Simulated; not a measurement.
## FePO4 — ⁵⁷Fe Mössbauer parameters

Cell: a diffraction structure from the COD whose atoms were relaxed with PBE, the cell held.

```cif
data_structure
_symmetry_space_group_name_H-M 'P 1'
_symmetry_Int_Tables_number 1
_cell_length_a 5.0210
_cell_length_b 5.0210
_cell_length_c 11.2290
_cell_angle_alpha 90.000
_cell_angle_beta 90.000
_cell_angle_gamma 120.000
_cell_volume 245.16
loop_
_atom_site_label
_atom_site_type_symbol
_atom_site_fract_x
_atom_site_fract_y
_atom_site_fract_z
_atom_site_occupancy
Fe1 Fe 0.45286 0.00000 0.33333 1
Fe2 Fe 0.00000 0.45286 0.66667 1
Fe3 Fe 0.54714 0.54714 0.00000 1
P4 P 0.45075 0.00000 0.83333 1
P5 P 0.00000 0.45075 0.16667 1
P6 P 0.54925 0.54925 0.50000 1
O7 O 0.41335 0.32500 0.39321 1
O8 O 0.67500 0.08835 0.72655 1
O9 O 0.91165 0.58665 0.05988 1
O10 O 0.32500 0.41335 0.60679 1
O11 O 0.08835 0.67500 0.27345 1
O12 O 0.58665 0.91165 0.94012 1
O13 O 0.40443 0.27018 0.87148 1
O14 O 0.72982 0.13425 0.20482 1
O15 O 0.86575 0.59557 0.53815 1
O16 O 0.27018 0.40443 0.12852 1
O17 O 0.13425 0.72982 0.79518 1
O18 O 0.59557 0.86575 0.46185 1
```

Atom numbers follow the list; atoms alike are taken as one site, whose name carries the number of the first.

Method: Kohn–Sham DFT, PBE+U (U = 4.0 eV on Fe d), plane waves and PAW, scalar-relativistic, collinear spin, 420 eV cutoff, Γ-centred 6×6×2 k-points, Fermi–Dirac smearing 0.02 eV. Start moments as typed (μB): 5 5 -5 0 0 0 0 0 0 0 0 0 0 0 0 0 0 0 by atom. The program fits them to the shells of the files, so those used differ somewhat.

Isomer shifts (against α-Fe) follow from the electron density at the nucleus, δ = α(ρ − ρ₀), with α = -0.366 mm s⁻¹ a₀³ and ρ₀ = 14904.00 a₀⁻³ from a line fitted to 10 measured compounds at this level of theory (rms miss 0.11 mm/s). ΔE_Q = ½eQV_zz(1 + η²/3)^½ with Q = 0.160 b for the 14.4 keV state. B_c is the Fermi-contact field along the atom's own moment; orbital and dipolar fields are not included.

Q: Give the isomer shift and quadrupole splitting and contact field of each Fe site.

A: 

```csv
site,atoms,first shell,ρ − ρ₀ (a₀⁻³),δ (mm/s),ΔE_Q (mm/s),η,|m| (μB),B_c (T)
Fe1,"1, 2",4 O at 1.86–1.88 Å,-0.75,0.28,0.51,0.32,3.77,-31.5
Fe3,3,4 O at 1.86–1.88 Å,-0.76,0.28,0.51,0.29,3.76,-31.8
```

The shifts of Fe1, Fe3 are typical of high-spin Fe(III).

With these PAW files V_zz is typically within 2 to 3 % of all-electron values, but misses above 10 % occur on Fe. The magnetic order is the one that the run reached from its start moments, not necessarily the measured one. Semilocal functionals underestimate the core's spin polarisation, so contact fields of ionic iron come out too small in magnitude.

The run took 98 s of wall time (6 min of CPU time) and 1.5 GiB at its peak, on 4 threads of Intel Xeon Platinum 8259CL CPU @ 2.50GHz (Skylake/Cascade Lake) (x86_64; 16 cores open to the job, memory cap 8.0 GiB, no GPU), a shared host with a load of 0.7 a core.
